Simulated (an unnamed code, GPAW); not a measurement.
# butadiene-1,4-dithiol between two Ag chains: relaxation, then transmission at several levels

Wanted: T(E) of butadiene-1,4-dithiol between two Ag chains at a relaxed geometry in two programs, beside the unrelaxed structure.

Method: unnamed-code plane waves; relaxation of the junction with the lead ends held; PAW set soft_1, in the first sound run; inputs show where later runs differ, in GPAW 26.7.0 and the unnamed code.

**1. The structure**

The cell holds 24 atoms: 14 Ag, 2 S, 4 H and 4 C. Cell: a = 11.055 Å, b = 9.000 Å, c = 43.219 Å, α = 90.0°, β = 90.0°, γ = 90.0°. Regions: left lead, 7 atoms (7 Ag); channel, 10 atoms (2 S, 4 H and 4 C); right lead, 7 atoms (7 Ag). Vacuum lies along a and b. The structure is stacked along c, and the current runs across the ab planes.

**2. Relaxing the atoms**

Transmission follows bond lengths closely, so the atoms between the held lead ends are relaxed first, from a slightly shaken start that lets symmetry break.

Contents of input.yaml:

```yaml
crystal:
  lattice:
    - [11.054773376, 0.0, 0.0]
    - [0.0, 9.0, 0.0]
    - [0.0, 0.0, 43.2194036356]
  atoms:
    - { symbol: Ag, position: [0.5, 0.5, 0.030773215] }
    - { symbol: Ag, position: [0.5, 0.5, 0.092319645] }
    - { symbol: Ag, position: [0.5, 0.5, 0.153866075] }
    - { symbol: Ag, position: [0.5, 0.5, 0.215412505] }
    - { symbol: Ag, position: [0.5, 0.5, 0.2769589349] }
    - { symbol: Ag, position: [0.5036656038, 0.5011436353, 0.3376980955] }
    - { symbol: Ag, position: [0.499492294, 0.4988684513, 0.3998937574] }
    - { symbol: S, position: [0.3298104153, 0.4957359265, 0.4361636778] }
    - { symbol: H, position: [0.5539304246, 0.4993714989, 0.4677000268] }
    - { symbol: C, position: [0.3698678617, 0.4976958844, 0.4754188278] }
    - { symbol: C, position: [0.4843557762, 0.4968180486, 0.4838219498] }
    - { symbol: H, position: [0.2917357584, 0.5014462792, 0.4897788363] }
    - { symbol: H, position: [0.7073120835, 0.4940973072, 0.510051074] }
    - { symbol: C, position: [0.5173751212, 0.5045213044, 0.5157144693] }
    - { symbol: C, position: [0.6262496085, 0.4954340295, 0.5256406756] }
    - { symbol: H, position: [0.4483382461, 0.5019058882, 0.5338263183] }
    - { symbol: S, position: [0.6694275507, 0.4982271974, 0.5642762768] }
    - { symbol: Ag, position: [0.5031734336, 0.4981174059, 0.5997462719] }
    - { symbol: Ag, position: [0.5043988841, 0.49709086, 0.6614718513] }
    - { symbol: Ag, position: [0.5, 0.5, 0.7230410651] }
    - { symbol: Ag, position: [0.5, 0.5, 0.784587495] }
    - { symbol: Ag, position: [0.5, 0.5, 0.846133925] }
    - { symbol: Ag, position: [0.5, 0.5, 0.907680355] }
    - { symbol: Ag, position: [0.5, 0.5, 0.969226785] }
kpoints:
  mp_grid: { grid: [1, 1, 2] }
hamiltonian:
  xc: pbe
  pseudopotentials: { kind: paw, paw: { folder: soft_1 } }
scf:
  occupations: { method: fermi_dirac, width: 0.1 }
relax:
  f_tol: 0.03
  max_steps: 80
  constraints: [{ sites: [0, 1, 2, 3, 4, 19, 20, 21, 22, 23] }]
```

Command:

```
$ dft run input.yaml --threads 4 --pin off --max-ram 8192MiB --backend cpu --events-out ev --progress --plain --runs-dir out
```

Numbers of over 12 decimals in the logs are rounded to 6 here.

Log:

```text
Engine: dft, x86_64-unknown-linux-gnu
Pseudopotentials: kind: paw
Pseudopotential: Ag, paw, valence charge 19, recommended cutoff 420 eV (normal), soft_1/Ag.paw
Pseudopotential: S, paw, valence charge 6, recommended cutoff 420 eV (normal), soft_1/S.paw
Pseudopotential: H, paw, valence charge 1, recommended cutoff 420 eV (normal), soft_1/H.paw
Pseudopotential: C, paw, valence charge 4, recommended cutoff 420 eV (normal), soft_1/C.paw
Functional definition: PBE
  parameter kappa = 0.804
  parameter beta = 0.066725
  exchange = pbe_x(kappa = kappa, mu = beta*pi^2/3)
  correlation = pbe_c(beta = beta)
Crystal: 24 atoms, lattice volume = 4300.026 Å³
Basis set: ecut = 420 eV, 83999 PW (Γ), exchange–correlation on 150×128×600 points (8 copies of the dense FFT grid, shifted against one another)
Bands: 179, of which v1, the nominal top of the filled ones, is band 149 counted from 1 (148 counted from 0)
Symmetry: 1 space group operations
Space group: P1 (ITA 1), of the structure as read, at distance tolerance 1.6e-4 Å
k-points: 2
Non-local potential: Ag, projectors of the file, l = 0: 3, l = 1: 2, l = 2: 2, l = 3: 1
Non-local potential: S, projectors of the file, l = 0: 2, l = 1: 2, l = 2: 1
Non-local potential: H, projectors of the file, l = 0: 2, l = 1: 1
Non-local potential: C, projectors of the file, l = 0: 2, l = 1: 2, l = 2: 1
PAW form: soft (Blöchl's): semilocal exchange-correlation on the pseudo side does not see the compensation charge
PAW one-centre angular grid: Ag, 590 points (default); XC on 64 Gauss nodes
PAW one-centre angular grid: S, 110 points (default); XC on 64 Gauss nodes
PAW one-centre angular grid: H, 110 points (default); XC on 64 Gauss nodes
PAW one-centre angular grid: C, 110 points (default); XC on 64 Gauss nodes
Initial density: superposition of atomic densities (neutral atoms: chi_scale 0, normalization atom)
Initial wavefunctions: pseudopotential atomic-orbital guess
Functional: x = pbe(κ = 0.804, μ = 0.219515), c = pbe(β = 0.066725)
SCF iter   1: F=—  HF=-109128.437588 eV  |F-HF|=—  |Δ(HF+E_count)|=         —  Δρ=2.03e-2  dr2=3.50e1  ethr=3.10e-3  ⟨swp⟩=8.5  Hψ=1801  notcnv=0  defer=7
preconditioner: auto → LDOS  [insulator: Δε(μ)=0.315 eV  Ē_g=6.582 eV  σ=0.100 eV  W_gap=0.65  n_scr=390 (ndim 8)  ℏωp=7.6 eV  f_vac=0.792  D(μ)=7.65/eV (n_scr^D=6)  ε∞_Penn≈2.3  β→1.0]
SCF iter   2: F=—  HF=-109121.938305 eV  |F-HF|=—  |Δ(HF+E_count)|=    6.50e0  Δρ=1.33e-2  dr2=1.30e1  ethr=3.10e-3  ⟨swp⟩=5.5  Hψ=874  notcnv=0  defer=27
SCF iter   3: F=—  HF=-109121.315158 eV  |F-HF|=—  |Δ(HF+E_count)|=   6.23e-1  Δρ=8.50e-3  dr2=1.39e1  ethr=3.10e-3  ⟨swp⟩=4.0  Hψ=659  notcnv=0  defer=31
SCF iter   4: F=—  HF=-109119.901094 eV  |F-HF|=—  |Δ(HF+E_count)|=    1.41e0  Δρ=2.74e-3  dr2=2.77e0  ethr=3.10e-3  ⟨swp⟩=3.5  Hψ=637  notcnv=0  defer=28
SCF iter   5: F=—  HF=-109119.728800 eV  |F-HF|=—  |Δ(HF+E_count)|=   1.72e-1  Δρ=9.77e-4  dr2=7.26e-2  ethr=9.31e-4  ⟨swp⟩=2.0  Hψ=431  notcnv=0  defer=29
SCF iter   6: F=—  HF=-109119.721317 eV  |F-HF|=—  |Δ(HF+E_count)|=   7.48e-3  Δρ=6.40e-4  dr2=1.02e-1  ethr=2.44e-5  ⟨swp⟩=2.0  Hψ=511  notcnv=0  defer=29
SCF iter   7: F=—  HF=-109119.719109 eV  |F-HF|=—  |Δ(HF+E_count)|=   2.21e-3  Δρ=3.92e-4  dr2=2.12e-2  ethr=2.44e-5  ⟨swp⟩=1.0  Hψ=329  notcnv=0  defer=29
SCF iter   8: F=—  HF=-109119.718352 eV  |F-HF|=—  |Δ(HF+E_count)|=   7.56e-4  Δρ=2.25e-4  dr2=6.07e-3  ethr=7.11e-6  ⟨swp⟩=2.0  Hψ=528  notcnv=0  defer=29
SCF iter   9: F=—  HF=-109119.717747 eV  |F-HF|=—  |Δ(HF+E_count)|=   6.06e-4  Δρ=1.21e-4  dr2=4.03e-3  ethr=2.04e-6  ⟨swp⟩=2.0  Hψ=499  notcnv=0  defer=29
SCF iter  10: F=—  HF=-109119.717614 eV  |F-HF|=—  |Δ(HF+E_count)|=   1.33e-4  Δρ=5.69e-5  dr2=7.15e-4  ethr=1.35e-6  ⟨swp⟩=1.0  Hψ=329  notcnv=0  defer=29
SCF iter  11: F=—  HF=-109119.717602 eV  |F-HF|=—  |Δ(HF+E_count)|=   1.16e-5  Δρ=3.58e-5  dr2=1.65e-4  ethr=2.40e-7  ⟨swp⟩=2.0  Hψ=501  notcnv=0  defer=29
SCF iter  12: F=—  HF=-109119.717594 eV  |F-HF|=—  |Δ(HF+E_count)|=   8.20e-6  Δρ=2.05e-5  dr2=6.17e-5  ethr=5.55e-8  ⟨swp⟩=2.0  Hψ=477  notcnv=0  defer=29
SCF iter  13: F=-109119.717579 eV  HF=-109119.717589 eV  |F-HF|=1.04e-5  |Δ(HF+E_count)|=   4.30e-6  Δρ=1.12e-5  dr2=1.38e-5  ethr=7.55e-9  ⟨swp⟩=3.0  Hψ=1341  notcnv=0
SCF 1 converged in 13 iterations: F = -109119.717579 eV  dr2 = 1.38e-5
  greatest PAW one-centre occupation: 1.001 electrons in one spin orbital (limit 2), on the Ag atom at site 17 (counted from 0), in its partial waves of l = 0
relax step   1: F+E_penalty+E_count = -109119.71757906 eV  Δ(F+E_penalty+E_count) = +0.000e0 eV  max|allowed force component| = 5.753e0 eV/Å  Δτ_max = 0.0000 Å  (13 SCF iters, dr2 threshold 2.25e-5 eV, accepted)
Initial density: handed on by an earlier stage of this run
Initial wavefunctions: those handed on with the density
iter 1 solved again at ethr=6.35e-4 eV; its pass at ethr=3.10e-3 eV (dr2=1.89e0 eV) is discarded
SCF iter   1: F=—  HF=-109120.373502 eV  |F-HF|=—  |Δ(HF+E_count)|=         —  Δρ=3.55e-3  dr2=1.56e0  ethr=6.35e-4  ⟨swp⟩=1.0  Hψ=1203  notcnv=0  defer=29
preconditioner: auto → LDOS  [metal: Δε(μ)=0.117 eV  Ē_g=6.843 eV  σ=0.100 eV  W_gap=0.28  n_scr=390 (ndim 8)  ℏωp=7.7 eV  f_vac=0.805  D(μ)=10.54/eV (n_scr^D=18)  β→1.0]
SCF iter   2: F=—  HF=-109120.265567 eV  |F-HF|=—  |Δ(HF+E_count)|=   1.08e-1  Δρ=1.33e-3  dr2=8.39e-2  ethr=5.24e-4  ⟨swp⟩=2.0  Hψ=540  notcnv=0  defer=29
SCF iter   3: F=—  HF=-109120.265656 eV  |F-HF|=—  |Δ(HF+E_count)|=   8.86e-5  Δρ=7.49e-4  dr2=3.66e-2  ethr=2.81e-5  ⟨swp⟩=3.0  Hψ=880  notcnv=0  defer=29
SCF iter   4: F=—  HF=-109120.259437 eV  |F-HF|=—  |Δ(HF+E_count)|=   6.22e-3  Δρ=2.67e-4  dr2=6.69e-3  ethr=1.23e-5  ⟨swp⟩=2.0  Hψ=627  notcnv=0  defer=29
SCF iter   5: F=—  HF=-109120.259142 eV  |F-HF|=—  |Δ(HF+E_count)|=   2.96e-4  Δρ=1.79e-4  dr2=3.14e-3  ethr=2.24e-6  ⟨swp⟩=2.0  Hψ=511  notcnv=0  defer=29
SCF iter   6: F=—  HF=-109120.259194 eV  |F-HF|=—  |Δ(HF+E_count)|=   5.27e-5  Δρ=1.24e-4  dr2=1.50e-3  ethr=1.06e-6  ⟨swp⟩=2.0  Hψ=503  notcnv=0  defer=29
SCF iter   7: F=—  HF=-109120.258997 eV  |F-HF|=—  |Δ(HF+E_count)|=   1.97e-4  Δρ=5.90e-5  dr2=3.05e-4  ethr=5.05e-7  ⟨swp⟩=2.0  Hψ=573  notcnv=0  defer=29
SCF iter   8: F=-109120.258929 eV  HF=-109120.258961 eV  |F-HF|=3.21e-5  |Δ(HF+E_count)|=   3.57e-5  Δρ=3.24e-5  dr2=7.89e-5  ethr=3.36e-8  ⟨swp⟩=3.0  Hψ=1359  notcnv=0
SCF 2 converged in 8 iterations: F = -109120.258929 eV  dr2 = 7.89e-5
relax step   2: F+E_penalty+E_count = -109120.25892914 eV  Δ(F+E_penalty+E_count) = -5.414e-1 eV  max|allowed force component| = 2.032e0 eV/Å  Δτ_max = 0.1920 Å  (8 SCF iters, dr2 threshold 1.00e-4 eV, accepted)
[...]
relax step   9: F+E_penalty+E_count = -109120.67904637 eV  Δ(F+E_penalty+E_count) = -9.194e-3 eV  max|allowed force component| = 9.023e-2 eV/Å  Δτ_max = 0.1929 Å  (12 SCF iters, accepted)
relax step  10: F+E_penalty+E_count = -109120.68319518 eV  Δ(F+E_penalty+E_count) = -4.149e-3 eV  max|allowed force component| = 5.854e-2 eV/Å  Δτ_max = 0.0910 Å  (9 SCF iters, dr2 threshold 3.43e-6 eV, accepted)
relax step  11: F+E_penalty+E_count = -109120.68381307 eV  Δ(F+E_penalty+E_count) = -6.179e-4 eV  max|allowed force component| = 9.997e-2 eV/Å  Δτ_max = 0.0695 Å  (9 SCF iters, dr2 threshold 1.44e-6 eV, accepted)
relax step  12: F+E_penalty+E_count = -109120.68563391 eV  Δ(F+E_penalty+E_count) = -1.821e-3 eV  max|allowed force component| = 3.093e-2 eV/Å  Δτ_max = 0.0268 Å  (6 SCF iters, dr2 threshold 4.21e-6 eV, accepted)
relax step  13: F+E_penalty+E_count = -109120.68593804 eV  Δ(F+E_penalty+E_count) = -3.041e-4 eV  max|allowed force component| = 1.965e-2 eV/Å  Δτ_max = 0.0361 Å  (9 SCF iters, accepted)
relax step  14: F+E_penalty+E_count = -109120.68614921 eV  Δ(F+E_penalty+E_count) = -2.112e-4 eV  max|allowed force component| = 2.293e-2 eV/Å  Δτ_max = 0.0465 Å  (9 SCF iters, accepted)
relax step  15: F+E_penalty+E_count = -109120.68645348 eV  Δ(F+E_penalty+E_count) = -3.043e-4 eV  max|allowed force component| = 3.052e-2 eV/Å  Δτ_max = 0.1342 Å  (10 SCF iters, accepted)
relax step  16: F+E_penalty+E_count = -109120.68657433 eV  Δ(F+E_penalty+E_count) = -1.209e-4 eV  max|allowed force component| = 1.750e-2 eV/Å  Δτ_max = 0.0072 Å  (5 SCF iters, dr2 threshold 9.32e-7 eV, accepted)
relax step  17: F+E_penalty+E_count = -109120.68657457 eV  Δ(F+E_penalty+E_count) = -2.368e-7 eV  max|allowed force component| = 1.736e-2 eV/Å  Δτ_max = 0.0000 Å  (4 SCF iters, accepted)
SCF iter   1: F=—  HF=-109120.687759 eV  |F-HF|=—  |Δ(HF+E_count)|=         —  Δρ=3.50e-4  dr2=3.41e-3  ethr=1.58e-5  ⟨swp⟩=3.5  Hψ=826  notcnv=0  defer=31
SCF iter   2: F=—  HF=-109120.687503 eV  |F-HF|=—  |Δ(HF+E_count)|=   2.56e-4  Δρ=1.77e-4  dr2=2.17e-3  ethr=1.14e-6  ⟨swp⟩=3.0  Hψ=722  notcnv=0  defer=31
SCF iter   3: F=—  HF=-109120.686931 eV  |F-HF|=—  |Δ(HF+E_count)|=   5.72e-4  Δρ=3.88e-5  dr2=8.93e-5  ethr=7.28e-7  ⟨swp⟩=2.5  Hψ=576  notcnv=0  defer=31
SCF iter   4: F=—  HF=-109120.686718 eV  |F-HF|=—  |Δ(HF+E_count)|=   2.13e-4  Δρ=1.38e-5  dr2=1.38e-5  ethr=3.00e-8  ⟨swp⟩=3.0  Hψ=606  notcnv=0  defer=31
SCF iter   5: F=—  HF=-109120.686718 eV  |F-HF|=—  |Δ(HF+E_count)|=   5.04e-7  Δρ=7.16e-6  dr2=4.97e-6  ethr=4.63e-9  ⟨swp⟩=2.0  Hψ=616  notcnv=0  defer=31
SCF iter   6: F=—  HF=-109120.686719 eV  |F-HF|=—  |Δ(HF+E_count)|=   4.33e-7  Δρ=4.40e-6  dr2=2.51e-6  ethr=1.67e-9  ⟨swp⟩=2.5  Hψ=556  notcnv=0  defer=31
SCF iter   7: F=—  HF=-109120.686719 eV  |F-HF|=—  |Δ(HF+E_count)|=   1.40e-7  Δρ=2.74e-6  dr2=1.16e-6  ethr=8.41e-10  ⟨swp⟩=2.0  Hψ=416  notcnv=0  defer=31
SCF iter   8: F=—  HF=-109120.686719 eV  |F-HF|=—  |Δ(HF+E_count)|=   3.72e-8  Δρ=1.45e-6  dr2=2.82e-7  ethr=3.88e-10  ⟨swp⟩=2.0  Hψ=497  notcnv=0  defer=31
SCF iter   9: F=-109120.686719 eV  HF=-109120.686719 eV  |F-HF|=3.52e-8  |Δ(HF+E_count)|=   2.76e-9  Δρ=9.05e-7  dr2=5.96e-8  ethr=3.36e-11  ⟨swp⟩=5.0  Hψ=1304  notcnv=0
smearing: bands 148 to 149 share 2.035 electrons (they would hold 2.000 with every lower band full and every higher one empty; bands counted from 0; each is filled to between 0.4829 and 0.5365 of a full level; at each k-point the levels lie within 2.1e-2 eV, against a smearing width of 0.1000 eV). The entropy term TS of this state is 0.3270 eV
SCF 18 converged in 9 iterations: F = -109120.686719 eV  dr2 = 5.96e-8
relax step  18: F+E_penalty+E_count = -109120.68671881 eV  Δ(F+E_penalty+E_count) = -1.442e-4 eV  max|allowed force component| = 4.579e-3 eV/Å  Δτ_max = 0.0528 Å  (9 SCF iters, accepted)
SCF converged after 9 iterations
Free energy (F): -109120.686719 eV
Harris-Foulkes:  -109120.686719 eV  (|F-HF|=3.52e-8)
Internal energy: -109120.359702 eV  (E = F + TS)
E sigma→0 (E₀):  -109120.523210 eV
Entropy (-TS):   -0.327017 eV (-13.626 meV/atom)
Fermi energy:    -3.527074 eV
--- Per-component energies (eV) ---
  E_band       = -8770.229384
  E_kinetic    = 7179.953174
  E_local      = -105016.276452  (includes V_loc(G=0)·N_el)
  E_nonlocal   = 630.646765
  E_hartree    = 49389.924909
  E_xc         = -2594.098979
  E_vxc        = -3211.432184  (∫ρ·V_xc dr)
  E_paw        = -57037.893674  (= ΣΔE_a)
  E_vpaw       = -7132.954988  (= ΣTr[D̂ρ^β])
  E_aug_tail   = 0.001073  (compensation charges beyond the density's cutoff)
  E_ewald      = -1672.616517
  E_smearing   = -0.327017  (= −TS)
  E_closure    = -0.000000  (closes the sum)
  Σ components = -109120.686719   (vs F -109120.686719, Δ=0.00e0)
--- Forces (eV/Å), atoms counted from 1 ---
  atom   1  Ag     0.00018886     0.00000557    -0.01758252
  atom   2  Ag    -0.00042808    -0.00001432     0.01864811
  atom   3  Ag    -0.00594889    -0.00019763    -0.01846437
  atom   4  Ag     0.02681202     0.00094865     0.03428983
  atom   5  Ag    -0.02423900    -0.00106976     0.24933979
  atom   6  Ag    -0.00083471    -0.00008480    -0.00126583
  atom   7  Ag     0.00014502     0.00001282    -0.00027685
  atom   8  S      0.00079466     0.00008702     0.00242388
  atom   9  H     -0.00414069    -0.00019625     0.00015030
  atom  10  C     -0.00035484    -0.00017657     0.00077182
  atom  11  C     -0.00103962     0.00022322     0.00115617
  atom  12  H      0.00268327    -0.00039347    -0.00287039
  atom  13  H     -0.00333808    -0.00099926     0.00446338
  atom  14  C      0.00138399    -0.00018824    -0.00015927
  atom  15  C     -0.00127675     0.00303102    -0.00246948
  atom  16  H      0.00457856    -0.00020011    -0.00080767
  atom  17  S      0.00109234    -0.00131998    -0.00387850
  atom  18  Ag    -0.00098176     0.00013643     0.00165913
  atom  19  Ag     0.00192243     0.00094450     0.00263034
  atom  20  Ag     0.02352210     0.00141918    -0.25083111
  atom  21  Ag    -0.02669674    -0.00260818    -0.03430285
  atom  22  Ag     0.00593374     0.00062944     0.01844969
  atom  23  Ag     0.00042566     0.00003897    -0.01864103
  atom  24  Ag    -0.00018843    -0.00002102     0.01758092
  max |Σ_I F_I| component: 1.51e-5 eV/Å
--- Relaxed structure (18 steps of the walk, 18 accepted, 0 SCFs on fresh bases) ---
  F+E_penalty+E_count = -109120.68671881 eV   max|allowed force component| = 4.579e-3 eV/Å
  atoms:
    - { symbol: Ag, position: [0.500000, 0.5, 0.030773] }
    - { symbol: Ag, position: [0.500000, 0.5, 0.092319645] }
    - { symbol: Ag, position: [0.500000, 0.5, 0.153866075] }
    - { symbol: Ag, position: [0.500000, 0.5, 0.215413] }
    - { symbol: Ag, position: [0.500000, 0.5, 0.2769589349] }
    - { symbol: Ag, position: [0.589938, 0.503882, 0.335298] }
    - { symbol: Ag, position: [0.474244, 0.498811, 0.390115] }
    - { symbol: S, position: [0.333333, 0.493759, 0.432700] }
    - { symbol: H, position: [0.572008, 0.501713, 0.468935] }
    - { symbol: C, position: [0.378150, 0.495470, 0.470226] }
    - { symbol: C, position: [0.492094, 0.499227, 0.483861] }
    - { symbol: H, position: [0.300631, 0.493083, 0.486061] }
    - { symbol: H, position: [0.700004, 0.506384, 0.514031] }
    - { symbol: C, position: [0.508532, 0.500046, 0.516214] }
    - { symbol: C, position: [0.622455, 0.503994, 0.529859] }
    - { symbol: H, position: [0.428609, 0.497575, 0.531138] }
    - { symbol: S, position: [0.667141, 0.506305, 0.567393] }
    - { symbol: Ag, position: [0.526100, 0.499583, 0.609931] }
    - { symbol: Ag, position: [0.410359, 0.488661, 0.664703] }
    - { symbol: Ag, position: [0.500000, 0.5, 0.7230410651] }
    - { symbol: Ag, position: [0.500000, 0.5, 0.784587495] }
    - { symbol: Ag, position: [0.500000, 0.5, 0.846133925] }
    - { symbol: Ag, position: [0.500000, 0.5, 0.907680355] }
    - { symbol: Ag, position: [0.500000, 0.5, 0.969227] }
```

Wall time 7.1 min (4 threads of Intel Xeon Platinum 8488C (Sapphire Rapids), shared host); peak memory 6.5 GiB.

The steps of the relaxation:

```tsv
step	energy less that of the first step (eV)	largest force component (eV/Å)
1	0.0000	5.7534
2	-0.5413	2.0316
3	-0.6592	1.2627
4	-0.7765	0.2585
5	-0.8569	0.3855
6	-0.9092	0.1926
7	-0.9354	0.0881
8	-0.9523	0.0572
9	-0.9615	0.0902
10	-0.9656	0.0585
11	-0.9662	0.1000
12	-0.9681	0.0309
13	-0.9684	0.0197
14	-0.9686	0.0229
15	-0.9689	0.0305
16	-0.9690	0.0175
17	-0.9690	0.0174
18	-0.9691	0.0046
```

The atoms that moved most (Å):

```tsv
atom	dx	dy	dz	length
Ag19	-1.040	-0.076	0.140	1.052
Ag6	0.954	0.025	-0.104	0.960
Ag18	0.253	0.013	0.440	0.508
Ag7	-0.279	-0.001	-0.423	0.506
H16	-0.218	-0.039	-0.116	0.250
C10	0.092	-0.020	-0.224	0.243
H13	-0.081	0.111	0.172	0.220
H9	0.200	0.021	0.053	0.208
```

The relaxed structure:

```cif
data_structure
_symmetry_space_group_name_H-M 'P 1'
_symmetry_Int_Tables_number 1
_cell_length_a 11.0548
_cell_length_b 9.0000
_cell_length_c 43.2194
_cell_angle_alpha 90.000
_cell_angle_beta 90.000
_cell_angle_gamma 90.000
_cell_volume 4300.03
loop_
_atom_site_label
_atom_site_type_symbol
_atom_site_fract_x
_atom_site_fract_y
_atom_site_fract_z
_atom_site_occupancy
Ag1 Ag 0.50000 0.50000 0.03077 1
Ag2 Ag 0.50000 0.50000 0.09232 1
Ag3 Ag 0.50000 0.50000 0.15387 1
Ag4 Ag 0.50000 0.50000 0.21541 1
Ag5 Ag 0.50000 0.50000 0.27696 1
Ag6 Ag 0.58994 0.50388 0.33530 1
Ag7 Ag 0.47424 0.49881 0.39011 1
S8 S 0.33333 0.49376 0.43270 1
H9 H 0.57201 0.50171 0.46894 1
C10 C 0.37815 0.49547 0.47023 1
C11 C 0.49209 0.49923 0.48386 1
H12 H 0.30063 0.49308 0.48606 1
H13 H 0.70000 0.50638 0.51403 1
C14 C 0.50853 0.50005 0.51621 1
C15 C 0.62246 0.50399 0.52986 1
H16 H 0.42861 0.49758 0.53114 1
S17 S 0.66714 0.50631 0.56739 1
Ag18 Ag 0.52610 0.49958 0.60993 1
Ag19 Ag 0.41036 0.48866 0.66470 1
Ag20 Ag 0.50000 0.50000 0.72304 1
Ag21 Ag 0.50000 0.50000 0.78459 1
Ag22 Ag 0.50000 0.50000 0.84613 1
Ag23 Ag 0.50000 0.50000 0.90768 1
Ag24 Ag 0.50000 0.50000 0.96923 1
```

This step gave:

```yaml
free_energy: -109120.6867 eV
smearing_term_ts: 0.3270 eV
symmetry_operations: 1
```

The relaxation lowered the energy of the cell by 0.969 eV.

(Continued in part 2 of 4.)

[Logs are printed without paths, hosts, clocks, repeated set-up lines and the standing remarks that a program may print on its own settings, such as how far it seeks lower states.]

[Hosts, paths, dates, database ids (printed as entryN), source tags and the programs' standing remarks are cut or masked in the printed files.]
